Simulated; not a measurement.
# CsH: from Born charge to LO–TO splitting and polaron coupling

Theory: DFT PBEsol, scalar-relativistic, plane waves, PAW. Settings: 420 eV plane-wave cutoff, Γ-centred 8×8×8 mesh, fixed occupations. No spin polarisation. Phonons by linear response, acoustic sum rule imposed.

The cell is fixed (symmetry leaves no force on the atoms) and stands under 0.3 GPa:
```yaml
crystal:
  lattice:
    - [0.00000, 3.10220, 3.10220]
    - [3.10220, 0.00000, 3.10220]
    - [3.10220, 3.10220, 0.00000]
  atoms:
    - { symbol: Cs, position: [0.00000, 0.00000, 0.00000] }
    - { symbol: H, position: [0.50000, 0.50000, 0.50000] }
```

The cell is the ideal cubic rocksalt prototype. Spin–orbit coupling is left out, which matters for heavy elements.

Linear response gives ν_TO = 419.4 cm⁻¹, Born charges ±1.136 e (positive on Cs) and ε∞ = 3.347. The primitive cell holds 59.709 Å³, and the masses are 132.905 and 1.008 amu.

Question: Find ν_LO and the static dielectric constant.

Answer: The long-wave field adds a restoring force: ω_LO² − ω_TO² = Z*²e²/(ε_vac ε∞ μV). In these units ν_LO² − ν_TO² = 4.92064×10⁷ Z*²/(μ V ε∞) cm⁻², with μ = m₁m₂/(m₁ + m₂) = 1.000 amu: 317785 cm⁻². So ν_LO = √(419.4² + 317785) = 702.7 cm⁻¹, and the run gives 702.7. Lyddane–Sachs–Teller then gives ε0 = ε∞ (ν_LO/ν_TO)² = 9.39, against 9.39 in the run (it forms both from the same three quantities, so the match checks the arithmetic only). Between ν_TO and ν_LO the dielectric function is negative and an undamped crystal reflects fully: a reststrahlen band from 14.2 to 23.8 μm.

Question: What do the Clausius–Mossotti polarisability and the Szigeti charge come to?

Answer: With the Lorentz local field, α = (3V/4π)(ε∞ − 1)/(ε∞ + 2) = 6.26 Å³ for the pair, and e_S = 3Z*/(ε∞ + 2) = 0.64 e. The Born charge includes the electrons' response to the dipole's own local field, and e_S takes that enhancement out. The Lorentz field assumes point-like polarisable ions, a fair picture at this small ε∞.

Question: How strongly does a slow electron couple to the LO mode?

Answer: For one isotropic parabolic band, Fröhlich's constant is α_F = (1/ε∞ − 1/ε0) √(m* Ry/ħω_LO), with Ry = 13.606 eV, ħω_LO = 87.1 meV and m* in free-electron masses: α_F = 0.1923 × 12.50 × √m* = 2.40 √m*. The band mass isn't part of this run; for m* = 0.1, 0.3 and 1 it gives 0.76, 1.32, 2.40. In weak coupling the polaron lies α_F ħω_LO below the band edge (115 meV at m* = 0.3) with a mass m*(1 + α_F/6); past α_F of about 5 or 6 that expansion fails. A semilocal functional's ε∞ tends to be too large, which taken alone lowers α_F.

The PBEsol phonon run behind this took 49 s of wall time on one thread (processor not recorded). Command: `dft run input.yaml --threads 1 --pin off --max-ram 1228MiB --backend cpu --events-out ev --progress --plain --runs-dir out`. The program was a development build.
